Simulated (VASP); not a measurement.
Wanted: the native input for a VASP 6.6.1 run.

```yaml
Task: relaxation of cell and atoms
Functional: PBE
Potentials_or_basis: VASP PAW PBE potentials, release 64 (Al, P)
Cutoff: 600 eV
k_mesh: 6 × 5 × 6
Occupations: gaussian, width 0.02 eV
Spin: no spin polarisation
Further_INCAR_settings: ALGO = Fast; EDIFF = 1e-07; IBRION = 2; EDIFFG = -0.005; NSW = 60; ISIF = 3
```

The structure of AlP lies in POSCAR:

```
AlP
1.0
    3.8548809918      0.0000000000      0.0000000000
    0.0000000000      5.4516249800      0.0000000000
    0.0000000000      0.0000000000      3.8881600439
Al P
2 2
Direct
    0.0000000000      0.0000000000      0.0000000000
    0.5000000000      0.5000000000      0.5000000000
    0.0000000000      0.2500000000      0.5000000000
    0.5000000000      0.7500000000      0.0000000000
```

The cell was built by a generator and isn't the measured one.

One way to write it, as run:

INCAR

```
PREC = Accurate
ENCUT = 600
EDIFF = 1E-7
ISMEAR = 0
SIGMA = 0.02
LREAL = F
LASPH = T
NELM = 100
ALGO = Fast
ISIF = 3
LWAVE = F
LCHARG = F
GGA = PE
IBRION = 2
NSW = 60
EDIFFG = -0.005
LATTICE_CONSTRAINTS = .FALSE. .FALSE. .TRUE.
KPAR = 4
```

KPOINTS

```
regular mesh
0
Gamma
  6 5 6
```

Potentials or basis: VASP PAW PBE potentials, release 64 (Al, P).

Launch:

```sh
$ cat potpaw_PBE.64/Al/POTCAR potpaw_PBE.64/P/POTCAR > POTCAR
$ mpirun -np 4 vasp_std > vasp.out
```

It gave:

```json
{"Relaxed volume": "20.59 Å³/atom", "Relaxed cell": "a = 3.855 Å, b = 5.452 Å, c = 3.918 Å, α = 90.00°, β = 90.00°, γ = 90.00°", "Space group after relaxing (to 0.05 Å)": "Imm2 (No. 44)", "Energy gained by relaxing": "0.7 meV/atom", "Ionic steps": "5", "Pressure after relaxing": "1.1 GPa", "Band gap on the k mesh": "1.50 eV"}
```

Caveat: an odd mesh through Γ misses points on the zone boundary, where band edges often lie.

Run time: 26 s on 4 MPI ranks on Intel(R) Xeon(R) 6975P-C (Granite Rapids), with other jobs on the host, peak memory 0.24 GiB a rank.
